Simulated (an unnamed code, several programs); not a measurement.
LiF (zincblende), relaxed with r2SCAN in the unnamed code (plane waves, PAW): the symmetry is F-43m (No. 216, cubic); conventional cell a = 4.289 Å, 9.86 Å³ an atom. Around Li lie 4 F at 1.86 Å; around F lie 4 Li at 1.86 Å. The cell was then scaled with its shape and fractional coordinates held. Note: simulated data, non-magnetic, for a generated structure that need not be the stable one.

```tsv
V (Å³/atom)	E (meV/atom)
9.272	7.39
9.864	0.00
10.160	1.46
10.456	5.69
```

(1) Pass a cubic E = c₀ + c₁u + c₂u² + c₃u³, with u = V − 9.938 Å³, through these points.

(2) Where is the minimum, and what bulk modulus follows?

(3) Predict the energy and the pressure at the withheld volume, 9.568 Å³.

## Answers

(1) c₀ = 0.08, c₁ = +2.399, c₂ = 17.948, c₃ = -3.2132 (meV and Å³).

(2) dE/du = 0 at u = -0.066, so V₀ = 9.87 Å³. B = V₀ d²E/dV² = 9.87 × (2c₂ + 6c₃u) = 9.87 × 37.162 = 367 meV/Å³, and 1 meV/Å³ is 0.16022 GPa: 59 GPa. A third-order Birch-Murnaghan fit to all five points gives 9.87 Å³ and 58 GPa.

(3) With u = -0.370: E ≈ 1.81 meV and P = −dE/dV ≈ +1.95 GPa. The run gives 1.79 meV and, from its stress, +1.95 GPa.

Time and hardware: 5 of the runs behind this (r2SCAN single point; inputs of 2 atoms) took 0.99 to 1 s of wall time each (median 1 s), on 2 threads of Arm Neoverse V1. The hosts were shared with other jobs. The unnamed code was a development build.
